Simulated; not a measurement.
The base level is the program, DFT PBE, scalar-relativistic, plane waves, PAW. All cells share a 420 eV cutoff and Γ-centred k meshes spaced about 0.3 Å⁻¹ or finer (0.25 for metals, 2π included). No spin polarisation.

Structures of Si₄Mo₃, relaxed with PBE:

A.

```cif
data_structure
_symmetry_space_group_name_H-M 'P6/mmm'
_symmetry_Int_Tables_number 191
_cell_length_a 5.2596
_cell_length_b 5.2596
_cell_length_c 4.4487
_cell_angle_alpha 90.000
_cell_angle_beta 90.000
_cell_angle_gamma 120.000
_cell_volume 106.58
loop_
_atom_site_label
_atom_site_type_symbol
_atom_site_symmetry_multiplicity
_atom_site_Wyckoff_symbol
_atom_site_fract_x
_atom_site_fract_y
_atom_site_fract_z
_atom_site_occupancy
Si1 Si 2 e 0.00000 0.00000 0.74902 1
Si2 Si 2 c 0.33333 0.66667 0.00000 1
Mo1 Mo 3 g 0.50000 0.00000 0.50000 1
```

B.

```cif
data_structure
_symmetry_space_group_name_H-M 'I-43d'
_symmetry_Int_Tables_number 220
_cell_length_a 7.4435
_cell_length_b 7.4435
_cell_length_c 7.4435
_cell_angle_alpha 90.000
_cell_angle_beta 90.000
_cell_angle_gamma 90.000
_cell_volume 412.42
loop_
_atom_site_label
_atom_site_type_symbol
_atom_site_symmetry_multiplicity
_atom_site_Wyckoff_symbol
_atom_site_fract_x
_atom_site_fract_y
_atom_site_fract_z
_atom_site_occupancy
Si1 Si 16 c 0.91707 0.41707 0.08293 1
Mo1 Mo 12 a 0.25000 0.37500 0.00000 1
```

C.

```cif
data_structure
_symmetry_space_group_name_H-M 'I4/mmm'
_symmetry_Int_Tables_number 139
_cell_length_a 3.1977
_cell_length_b 3.1977
_cell_length_c 19.0315
_cell_angle_alpha 90.000
_cell_angle_beta 90.000
_cell_angle_gamma 90.000
_cell_volume 194.61
loop_
_atom_site_label
_atom_site_type_symbol
_atom_site_symmetry_multiplicity
_atom_site_Wyckoff_symbol
_atom_site_fract_x
_atom_site_fract_y
_atom_site_fract_z
_atom_site_occupancy
Si1 Si 4 e 0.00000 0.00000 0.43105 1
Si2 Si 4 e 0.50000 0.50000 0.35866 1
Mo1 Mo 2 a 0.00000 0.00000 0.00000 1
Mo2 Mo 4 e 0.00000 0.00000 0.29424 1
```

With PBE the energies per atom relative to A are: B −61 meV, C −527 meV.

Task: Does r2SCAN, as single points on these cells at 500 eV, keep the order?

Result: The order stays C < B < A.

```tsv
cell	group	coarse PBE screen (meV/atom, to 10)	PBE, fine mesh (meV/atom)	r2SCAN at the PBE cell (meV/atom)	r2SCAN pressure (GPa)	gap PBE (eV)	gap r2SCAN (eV)
A	P6/mmm	0	0	0	-2.4	0.00	0.00
B	I-43d	-30	-61	-58	-2.8	0.00	0.00
C	I4/mmm	-490	-527	-554	-3.5	0.00	0.00
```

Energies count from A, gaps are read on the mesh, and pressure is positive in compression.

Trial moments fell under 0.15 μB along the way in P6/mmm, I-43d and I4/mmm; another start might hold them. With atoms moved at random, C came back. A and B had no clear such test and can be saddle points.

Wall-clock times, where recorded: r2SCAN single point (3 runs, 7 to 14 atoms), 14 to 71 s each on one thread; PBE single point (3 runs, 7 to 14 atoms), 12 to 34 s each on one thread; PBE cell relaxation (3 runs, 7 to 14 atoms), 32 s to 3 min each on one thread; PBE phonon run, 15 min on 3 threads. They ran on Intel Xeon 6975P-C (Granite Rapids). Launch command of the longest: `dft run input.yaml --threads 3 --pin off --max-ram 7680MiB --backend cpu --events-out ev --progress --plain --runs-dir out`. Each time covers all that its run computed. The hosts were shared, so the times are rough. The program was a development build.
